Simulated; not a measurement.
In across functionals

```
In
1.0
     0.00000    2.39561    2.39561
     2.39561    0.00000    2.39561
     2.39561    2.39561    0.00000
In
1
Direct
  0.00000 0.00000 0.00000
```

The cell was built from the fcc type and relaxed in the same program, and has space group Fm-3m; it needn't be a known or the stable phase.

No spin–orbit coupling, which matters for the heavy atoms here.

One fixed cell is solved with several functionals by all-electron LAPW, scalar-relativistically. A positive pressure means that the functional wants a larger cell.

Settings: a Γ-centred 15×15×15 k mesh, Fermi–Dirac smearing of 0.05 eV, basis error target 0.5 meV/atom, no spin polarisation.

```
setting  P (GPa)  lowest level at Γ above −25 eV, from the valence-band top or, without a gap, the Fermi level (eV)
    PBE        ?                                                                                             -14.55
    LDA    -4.08                                                                                             -14.41
 PBEsol        ?                                                                                             -14.45
 r²SCAN    -1.73                                                                                             -15.21
```

Problem. What belongs in the row "PBE", column "P (GPa)"?

Solution. 0.01.

Problem. Fill in "P (GPa)" for the row "PBEsol".

Solution. -2.68.

Cost: 4 timed runs behind this needed 3.7 to 10 s of wall time each, on one thread of Arm Neoverse V1 (where recorded). Launch command of the longest: `dft run input.yaml --threads 1 --pin off --max-ram 2048MiB --backend cpu --events-out ev --progress --plain --runs-dir out`. Some hosts were shared, so the times are rough. The program was a development build.
